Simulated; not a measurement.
The calculation used DFT PBE, scalar-relativistic, plane waves, PAW. All cells share a 420 eV cutoff and Γ-centred k meshes spaced at most about 0.3 Å⁻¹ (about 0.25 or finer for metals, 2π included). No spin polarisation.

These are static total energies at zero pressure.

Two forms of AsPb2 were relaxed alike.

A. Space group I4/mcm (No. 140), tetragonal, a = 7.402 Å, c = 6.319 Å. As is surrounded by 2 As at 3.16 Å and 8 Pb at 3.19 Å; Pb is surrounded by 4 As at 3.19 Å, 1 Pb at 3.40 Å, 2 Pb at 3.65 Å and 8 Pb at 3.92–3.97 Å.

B. Space group Fm-3m (No. 225), cubic, a = 7.278 Å. As has 8 Pb at 3.15 Å; Pb has 4 As at 3.15 Å and 6 Pb at 3.64 Å.

Question: Which form is favoured at zero pressure, and by what margin per atom?

Answer: A is lower, by 45 meV/atom. A has space group I4/mcm (No. 140), 28.9 Å³/atom and no gap on its mesh; B has the fluorite type, space group Fm-3m (No. 225), 32.1 Å³/atom and no gap. The denser one is the lower, and pressure would at first widen the difference. Even the lower one lies +0.07 eV/atom against the reference forms of the elements (uncorrected), so neither is stable at this level. Both come from invented guesses.

Spin–orbit coupling, which can matter for Pb, is left out. In Fm-3m an odd number of electrons in the primitive cell allows no gap without spin; a larger cell or a magnetic state could open one. Cells relaxed within their symmetry can be saddle points.
